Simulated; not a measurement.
**EuN: relaxation**

The input file (plane waves):

```yaml
crystal:
  lattice:
    - [2.47008557, 2.47008557, 0.0]
    - [-2.47008557, 2.47008557, 0.0]
    - [0.0, 0.0, 4.94017114]
  atoms:
    - { symbol: Eu, position: [0.0, 0.0, 0.0], spin: 7.0 }
    - { symbol: Eu, position: [0.5, 0.5, 0.5], spin: 7.0 }
    - { symbol: "N", position: [0.0, 0.0, 0.5] }
    - { symbol: "N", position: [0.5, 0.5, 0.0] }
  symmetry: { detect: false, time_reversal: true }
kpoints:
  mp_grid: { grid: [7, 7, 5], shift: [0, 0, 0] }
magnetization:
  spin_polarized: true
scf:
  occupations: { method: fermi_dirac }
  lower_state_search: "off"
hamiltonian:
  pseudopotentials: { kind: paw }
  xc: pbe
  hubbard:
    sites: [{ species: Eu, l: f, u_eff: 4.42 }]
    projectors: all-electron-ortho-atomic
basis:
  ecutwfc: 420
  fft_grid_basis: typed
relax:
  max_steps: 80
output:
  forces: true
  stress: true
  eigenvalues: true
  bader: true
  populations: true
  elf: true
  write_potential: true
  volumetric_format: npy
  dos:
    e_range: [-12, 8]
    de: 0.05
    projected: { site_lists: { Eu: [Eu], "N": ["N"] } }
  write_density: true
checkpoint:
  read: saved_state
```

The command:

```bash
dft run input.yaml --threads 2 --pin off --max-ram 4096MiB --backend cpu --events-out ev --progress --plain --runs-dir out
```

Origin of the cell: a known structure type with other elements, at an estimated volume, so it need not be a known compound.

The smearing width isn't typed, so it takes its default of 0.1 eV.

The saved state is a converged single point of the same cell, with its larger moments on Eu1 up, Eu2 up.

The program first moved the atoms by about 0.01 Å at random, to leave a saddle point that the symmetry would hold.

Steps:

| step | ΔF (meV/atom) | max force component (eV/Å) | SCF iterations | step was |
| --- | --- | --- | --- | --- |
| 1 | 0.0 | 0.101 | 8 | accepted |
| 2 | 5.7 | 0.450 | 9 | rejected |
| 3 | -0.3 | 0.003 | 10 | accepted |

The starting structure.

Space group Fm-3m (No. 225); the run's cell has a = 3.493 Å, b = 3.493 Å, c = 4.940 Å, α = 90.00°, β = 90.00°, γ = 90.00°. Shortest distances: Eu–N 2.47 Å, Eu–Eu 3.49 Å, N–N 3.49 Å.

After:

Space group Fm-3m (No. 225); the run's cell has a = 3.493 Å, b = 3.493 Å, c = 4.940 Å, α = 90.00°, β = 90.00°, γ = 90.00°. Shortest distances: Eu–N 2.47 Å, Eu–Eu 3.49 Å, N–N 3.49 Å.

```yaml
crystal:
  lattice:
    - [2.47009, 2.47009, 0.00000]
    - [-2.47009, 2.47009, 0.00000]
    - [0.00000, 0.00000, 4.94017]
  atoms:
    - { symbol: Eu, position: [0.00062, 0.00062, 0.00063] }
    - { symbol: Eu, position: [0.50072, 0.50072, 0.50067] }
    - { symbol: N, position: [0.00072, 0.00081, 0.50070] }
    - { symbol: N, position: [0.50070, 0.50073, 0.00069] }
```

| Quantity | Value |
| --- | --- |
| Free energy lowered by | 0.3 meV/atom |
| Final pressure | 9.73 GPa |
| Relaxation steps listed | 3 |
| Site moments at the end (small spheres, which read low) | Eu1 +6.0, Eu2 +6.0 μB |
| Total moment | 12.01 μB |

Caveats: no spin-orbit coupling, though heavy elements are present; the SCF threshold is looser than advised for a stress; the displaced walk ended near the symmetry of the start; the magnetic state was chosen at the start cell and may not be the lowest after relaxing; the program displaced the start to leave a saddle point.

Time: 3.2 min on 2 threads of Arm Neoverse V2, on a shared host, peak memory 0.74 GiB, from a saved density.
